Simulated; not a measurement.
Level of theory: DFT PBE, scalar-relativistic, plane waves, PAW. Cutoff 420 eV, Γ-centred meshes of about 0.25 Å⁻¹ or finer for metals and 0.3 Å⁻¹ for insulators (2π included), Gaussian smearing. No spin polarisation.

These are static total energies at zero pressure.

Compare these two cells of HfZr₄C₃, each relaxed at this level.

1.

```xyz
8
Lattice="5.2573 -2.3294 0.0000 5.2573 2.3294 0.0000 -5.1589 0.0000 5.2783" Properties=species:S:1:pos:R:3 pbc="T T T"
Zr    6.2440    0.0000    2.0229
Zr   -0.8883    0.0000    3.2554
Zr    3.1933    0.0000    1.1459
Zr    2.1624    0.0000    4.1324
Hf    0.0000    0.0000    0.0000
C     5.2573    0.0000    0.0000
C     1.1028    0.0000    2.1059
C     4.2529    0.0000    3.1724
```

2.

```xyz
8
Lattice="1.6670 0.9624 13.4246 -1.6670 0.9624 13.4246 0.0000 -1.9249 13.4246" Properties=species:S:1:pos:R:3 pbc="T T T"
Zr    0.0000    0.0000   15.9843
Zr    0.0000    0.0000   24.2894
Zr    0.0000    0.0000    7.9624
Zr    0.0000    0.0000   32.3113
Hf    0.0000    0.0000    0.0000
C     0.0000    0.0000   28.2163
C     0.0000    0.0000   12.0575
C     0.0000    0.0000   20.1369
```

Question: Which would you expect to be lower, and how large is the difference?

Answer: Cell 2 is lower, by 45 meV/atom. Cell 1 has space group C2/m (No. 12), 16.2 Å³/atom and no gap on its mesh; cell 2 has space group R-3m (No. 166), 16.2 Å³/atom and no gap. Counting C atoms around Hf and Zr (those within 1.25 times the shortest such distance or 1.15 times the sum of covalent radii, 1.27 where that leaves under three; a slash parts the counts of unlike sites), cell 1 has Hf 4, Zr 3/4 and cell 2 has Hf 6, Zr 3. In cell 1, Zr on its first site is surrounded by 4 C at 2.25–2.33 Å, 8 Zr at 3.17–3.36 Å and 3 Hf at 3.24–3.37 Å; Hf has 4 C at 2.33–2.38 Å and 12 Zr at 3.24–3.39 Å; C on a site of symmetry 2/m is surrounded by 4 Zr at 2.25–2.36 Å and 2 Hf at 2.33 Å; 2 more sites not described. In cell 2, Zr on its first site is surrounded by 3 C at 2.26 Å and 3 Hf at 3.20 Å; around Hf lie 6 C at 2.36 Å and 6 Zr at 3.20 Å; C on a site of symmetry 3m has 3 Zr at 2.26 Å and 3 Hf at 2.36 Å; 2 more sites not described. Both come from trial cells of a structure search.

Spin–orbit coupling, which can matter for Hf, is left out. Trial moments fell under 0.15 μB along the way in C2/m and R-3m; another start might hold them. Cells relaxed within their symmetry can be saddle points.

Wall time of the runs with 8 atoms in the input, where recorded: PBE single point (2 runs), 43 to 58 s each; PBE cell relaxation (2 runs), 3.6 to 6.1 min each. They ran on one thread of Arm Neoverse V2. Launch command: `dft run input.yaml --threads 1 --pin off --max-ram 2560MiB --backend cpu --events-out ev --progress --plain --runs-dir out`. Each time covers all that its run computed. The hosts were shared, and the program was a development build.
